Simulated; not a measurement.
An input:

```yaml
crystal:
  lattice:
    - [14.0, 0.0, 0.0]
    - [0.0, 14.4, 0.0]
    - [0.0, 0.0, 14.8]
  atoms:
    - { symbol: Sb, position: [0.5, 0.5, 0.5], spin: 1.0 }
  symmetry: { detect: false, time_reversal: true }
hamiltonian:
  xc: blyp
  pseudopotentials:
    kind: paw
    paw:
      Sb: "pseudopotentials/Sb.paw"
basis:
  ecutwfc: 420
  fft_grid_basis: typed
kpoints:
  mp_grid: { grid: [1, 1, 1], shift: [0, 0, 0] }
magnetization:
  spin_polarized: true
scf:
  occupations: { method: fermi_dirac, width: 0.01 }
```

and its output:

```
Engine: dft, aarch64-unknown-linux-gnu
Pseudopotentials: kind: paw
Pseudopotential: Sb, paw, valence charge 15, recommended cutoff 420 eV (normal) 
Functional definition: BLYP
  parameter beta = 0.0042
  parameter a = 0.04918
  parameter b = 0.132
  parameter c = 0.2533
  parameter d = 0.349
  exchange = b88_x(beta = beta)
  correlation = lyp_c(a = a, b = b, c = c, d = d)
Crystal: 1 atoms, lattice volume = 2983.680 Å³
Basis set: ecut = 420 eV, 58327 PW (Γ), exchange–correlation on 192×200×200 points (8 copies of the dense FFT grid, shifted against one another)
Bands: 12, of which v1, the nominal top of the filled ones, is band 8 counted from 1 (7 counted from 0)
Symmetry: 1 space group operations
k-points: 1
Non-local potential: Sb, projectors of the file, l = 0: 2, l = 1: 2, l = 2: 2, l = 3: 2
PAW form: soft (Blöchl's): semilocal exchange-correlation on the pseudo side does not see the compensation charge
PAW frozen core: Sb, regenerated for the run's functional, and the local potential with it (the file was generated under x = pbe(κ = 0.804, μ = 0.2195149727645171), c = pbe(β = 0.06672455060314922))
PAW one-centre angular grid: Sb, 590 points (default); XC on 64 Gauss nodes
Initial density: superposition of atomic densities (neutral atoms: chi_scale 0, normalization atom)
Starting moments: Σ|m| = 1 μB on 1 of 1 site
Initial wavefunctions: pseudopotential atomic-orbital guess
Functional: x = b88, c = lyp
iter 1 solved again at ethr=8.45e-6 eV; its pass at ethr=3.10e-3 eV (dr2=1.27e-3 eV) is discarded
SCF iter   1: F=—  HF=-6498.036584 eV  |F-HF|=—  |Δ(HF+E_count)|=         —  Δρ=5.55e-3 (↑5.55e-3 ↓5.28e-3)  dr2=1.77e-3  dr2_m=8.02e-1  M=3.000 μB ∫|m|=3.000 μB  β_m=1.00  ethr=8.45e-6  ⟨swp⟩=5.5  Hψ=247  notcnv=0
eigensolver tolerance schedule calibrated: the retry pair's looser diagonalisation under-reported the residual by θ = 0.28 (0.11/decade); ethr = c·dr2/N_el runs at the constant in force after the calibration composes with the one it found (an armed cap, an earlier calibration), c = 8.1e-2
spin=Collinear: Resta preconditioning applied to the charge; magnetization (m = ρ↑ − ρ↓) channel mixes plain (no charge-response kernel on spin).
SCF iter   2: F=—  HF=-6498.814949 eV  |F-HF|=—  |Δ(HF+E_count)|=   7.78e-1  Δρ=3.65e-4 (↑3.65e-4 ↓1.91e-4)  dr2=5.20e-3  dr2_m=1.77e-3  M=3.000 μB ∫|m|=3.000 μB  β_m=1.00  ethr=8.45e-6  ⟨swp⟩=9.0  Hψ=93  notcnv=0
SCF iter   3: F=—  HF=-6498.857668 eV  |F-HF|=—  |Δ(HF+E_count)|=   4.27e-2  Δρ=1.47e-4 (↑1.47e-4 ↓6.81e-5)  dr2=2.82e-3  dr2_m=5.80e-5  M=3.000 μB ∫|m|=3.000 μB  β_m=1.00  ethr=8.45e-6  ⟨swp⟩=5.0  Hψ=64  notcnv=0
SCF iter   4: F=—  HF=-6498.882721 eV  |F-HF|=—  |Δ(HF+E_count)|=   2.51e-2  Δρ=5.48e-5 (↑5.48e-5 ↓2.11e-5)  dr2=2.20e-4  dr2_m=2.64e-5  M=3.000 μB ∫|m|=3.000 μB  β_m=1.00  ethr=8.45e-6  ⟨swp⟩=5.5  Hψ=63  notcnv=0  defer=2
SCF iter   5: F=—  HF=-6498.895622 eV  |F-HF|=—  |Δ(HF+E_count)|=   1.29e-2  Δρ=1.64e-5 (↑1.64e-5 ↓1.03e-5)  dr2=1.51e-5  dr2_m=2.85e-6  M=3.000 μB ∫|m|=3.000 μB  β_m=1.00  ethr=1.19e-6  ⟨swp⟩=3.0  Hψ=45  notcnv=0  defer=2
SCF iter   6: F=—  HF=-6498.902262 eV  |F-HF|=—  |Δ(HF+E_count)|=   6.64e-3  Δρ=9.67e-6 (↑8.91e-6 ↓9.67e-6)  dr2=8.80e-6  dr2_m=1.81e-6  M=3.000 μB ∫|m|=3.000 μB  β_m=1.00  ethr=8.17e-8  ⟨swp⟩=2.5  Hψ=44  notcnv=0  defer=2
SCF iter   7: F=—  HF=-6498.905570 eV  |F-HF|=—  |Δ(HF+E_count)|=   3.31e-3  Δρ=6.92e-6 (↑6.92e-6 ↓5.34e-6)  dr2=1.24e-6  dr2_m=9.69e-7  M=3.000 μB ∫|m|=3.000 μB  β_m=0.30  ethr=4.76e-8  ⟨swp⟩=2.0  Hψ=37  notcnv=0  defer=2
Mixer restart at iter 7: flushing history
spin-set hold released at iteration 7 (site moments contracting): the magnetisation degrees of freedom join the quasi-Newton model from the next iteration; the mixer history was flushed
SCF iter   8: F=—  HF=-6498.907252 eV  |F-HF|=—  |Δ(HF+E_count)|=   1.68e-3  Δρ=9.32e-6 (↑9.32e-6 ↓6.90e-6)  dr2=3.24e-7  dr2_m=1.78e-6  M=3.000 μB ∫|m|=3.000 μB  β_m=0.65  ethr=6.69e-9  ⟨swp⟩=3.0  Hψ=41  notcnv=0  defer=2
SCF iter   9: F=—  HF=-6498.908892 eV  |F-HF|=—  |Δ(HF+E_count)|=   1.64e-3  Δρ=5.31e-6 (↑4.17e-6 ↓5.31e-6)  dr2=1.11e-7  dr2_m=6.05e-7  M=3.000 μB ∫|m|=3.000 μB  β_m=0.74  ethr=1.75e-9  ⟨swp⟩=3.0  Hψ=56  notcnv=0  defer=2
SCF iter  10: F=—  HF=-6498.908891 eV  |F-HF|=—  |Δ(HF+E_count)|=   1.28e-6  Δρ=1.76e-6 (↑1.76e-6 ↓1.01e-6)  dr2=1.56e-8  dr2_m=5.25e-8  M=3.000 μB ∫|m|=3.000 μB  β_m=0.83  ethr=5.40e-10  ⟨swp⟩=3.0  Hψ=57  notcnv=0
iter 11 did not close the SCF: its close was put off for the exchange–correlation potential of the local minority spin (scf_convergence_deferred on its scf_iter line)
SCF iter  11: F=-6498.908891 eV  HF=-6498.908891 eV  |F-HF|=1.73e-8  |Δ(HF+E_count)|=   1.59e-8  Δρ=4.05e-7 (↑2.91e-7 ↓4.05e-7)  dr2=1.45e-8  dr2_m=6.16e-10  M=3.000 μB ∫|m|=3.000 μB  β_m=0.71  ethr=8.43e-11  ⟨swp⟩=3.0  Hψ=57  notcnv=0
SCF iter  12: F=-6498.908891 eV  HF=-6498.908891 eV  |F-HF|=2.73e-12  |Δ(HF+E_count)|=   8.97e-9  Δρ=1.37e-8 (↑1.37e-8 ↓1.05e-8)  dr2=3.43e-12  dr2_m=3.40e-12  M=3.000 μB ∫|m|=3.000 μB  ethr=7.82e-11  ⟨swp⟩=1.0  Hψ=69  notcnv=0
SCF 1 converged in 12 iterations: F = -6498.908891 eV  dr2 = 3.43e-12
iteration 12: the least curvature of the free energy that was read at this close is 0.835 (0.984 in the run's own bands): not negative
SCF converged after 12 iterations
Magnetization: 3.0000 μB (9.0000 up, 6.0000 down)
Absolute magnetization: 3.0059 μB (∫|ρ↑−ρ↓|, with the PAW one-centre terms)
Spin contamination: 0.0005 ħ² per cell (⟨S²⟩ above its minimum at these occupations)
Per-site moments (μB) at R_I (Å): [(2.9999594299296546, 5.775)]
Free energy (F): -6498.908891 eV
Harris-Foulkes:  -6498.908891 eV  (|F-HF|=2.73e-12)
Internal energy: -6498.908891 eV  (E = F + TS)
E sigma→0 (E₀):  -6498.908891 eV
Fermi energy:    -4.293985 eV
--- Per-component energies (eV) ---
  E_band       = -368.155298
  E_kinetic    = 205.917051
  E_local      = -3681.256519  (includes V_loc(G=0)·N_el)
  E_nonlocal   = 357.717520
  E_hartree    = 1664.956203
  E_xc         = -135.065091
  E_vxc        = -91.168734  (∫ρ·V_xc dr)
  E_paw        = -4592.086932  (= ΣΔE_a)
  E_vpaw       = -489.276918  (= ΣTr[D̂ρ^β])
  E_aug_tail   = -0.000002  (compensation charges beyond the density's cutoff)
  E_ewald      = -319.019804
  E_core_change = -0.071317  (= ΣΔE_core)
  E_smearing   = -0.000000  (= −TS)
  E_closure    = 0.000000  (closes the sum)
  Σ components = -6498.908891   (vs F -6498.908891, Δ=0.00e0)
--- Band table (eV) ---
  k-point 0 ↑: bands = ["-32.9783", "-32.9783", "-32.9783", "-32.9783", "-32.9783", "-13.0176", "-5.0014", "-5.0014", "-5.0014", "-0.3898", "0.4548", "0.5388"]
  k-point 0 ↓: bands = ["-32.7304", "-32.7304", "-32.7304", "-32.7304", "-32.7304", "-11.5901", "-3.5866", "-3.5866", "-3.5866", "-0.1084", "0.5719", "0.7321"]
```

Time and hardware: the run behind this needed 1.9 min of wall time on 2 threads (processor not recorded). The program was a development build.
